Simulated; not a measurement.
Energy ranking of SiGe₃ structures

The calculation used an electronic-structure code, DFT PBE, scalar-relativistic, plane waves, PAW. All cells share a 420 eV cutoff and Γ-centred k meshes spaced at most about 0.3 Å⁻¹ (about 0.25 or finer for metals, 2π included). No spin polarisation.

Formation energies are uncorrected and refer to the elements' standard structures at the same level.

These are static total energies at zero pressure. The comparison covers the computed candidates alone. For metals, differences of a few meV/atom aren't resolved. Kohn–Sham gaps at this level usually fall short of measured ones.

Invented guesses were relaxed alike, and ends that match in structure were merged. ΔE counts from the first row. Coordination counts Ge atoms around Si (those within 1.25 times the shortest such distance or 1.15 times the sum of covalent radii; the shortest distance is added where it is long for a bond). The ends were matched against large subsets of the Crystallography Open Database and the Materials Project, so a missing match doesn't prove that a structure is unreported.

| # | reached from | type and space group | atoms | Å³/atom | coordination | ΔE (meV/atom) | gap on mesh (eV) | in databases |
| --- | --- | --- | --- | --- | --- | --- | --- | --- |
| 1 | a cell proposed by chemical analogy | I-42d (No. 122) | 8 | 22.9 | Si 4 | 0 | 0.37 | no match |
| 2 | a cell proposed by chemical analogy | R-3m (No. 166) | 8 | 22.9 | Si 3 | 1 | 0.16 | no match |
| 3 | a cell proposed by chemical analogy | P-4m2 (No. 115) | 4 | 22.9 | Si 4 | 3 | 0.16 | no match |
| 4 | a cell proposed by chemical analogy | R3m (No. 160) | 4 | 22.9 | Si 4 | 3 | 0.22 | no match |
| 5 | Si/Ge ordered on a cell of Si | P6/mmm (No. 191) | 4 | 18.3 | Si 2 | 284 | 0.00 | no match |
| 6 | Si and Ge ordered on hcp sites | P-6m2 (No. 187) | 4 | 18.2 | Si 6 from 2.8 Å | 403 | 0.00 | no match |
| 7 | Si and Ge ordered on fcc sites | P4/mmm (No. 123) | 4 | 18.4 | Si 8 from 2.9 Å | 406 | 0.00 | no match |
| 8 | Si and Ge ordered on fcc sites | Cmmm (No. 65) | 4 | 18.5 | Si 10 from 2.9 Å | 420 | 0.00 | no match |

The first two are tied within the noise. The first: Space group I-42d (No. 122), tetragonal, a = 5.676 Å, c = 11.354 Å. Around Si lie 4 Ge at 2.43 Å; Ge on a site of symmetry 2 has 2 Si at 2.43 Å and 2 Ge at 2.49 Å; Ge on a site of symmetry -4 has 4 Ge at 2.49 Å. Its energy over the elements is +0.012 eV/atom. The formation energy is too near zero to say whether this cell lies below the elements. An observed structure of this formula, if there is one, may be missing.

```
CELL_PARAMETERS angstrom
-2.83824 2.83824 5.67705
2.83824 -2.83824 5.67705
2.83824 2.83824 -5.67705
ATOMIC_POSITIONS crystal
Si 0.00000 0.00000 0.00000
Si 0.75000 0.25000 0.50000
Ge 0.63405 0.62500 0.50905
Ge 0.50000 0.50000 0.00000
Ge 0.11595 0.12500 0.49095
Ge 0.37500 0.88405 0.00905
Ge 0.87500 0.36595 0.99095
Ge 0.25000 0.75000 0.50000
```

The second: Space group R-3m (No. 166), trigonal, a = 8.030 Å, c = 9.832 Å. Si is surrounded by 1 Si at 2.40 Å and 3 Ge at 2.44 Å; Ge has 1 Si at 2.44 Å and 3 Ge at 2.48 Å. Counting Ge atoms around Si, the first has Si 4 and the second has Si 3. Cells relaxed within their symmetry can be saddle points.

```
Si Ge
1.0
     4.01493    2.31802    3.27731
    -4.01493    2.31802    3.27731
     0.00000   -4.63605    3.27731
Si Ge
2 6
Direct
  0.87813 0.87813 0.87813
  0.12187 0.12187 0.12187
  0.87821 0.37178 0.37178
  0.62822 0.62822 0.12179
  0.62822 0.12179 0.62822
  0.37178 0.37178 0.87821
  0.12179 0.62822 0.62822
  0.37178 0.87821 0.37178
```
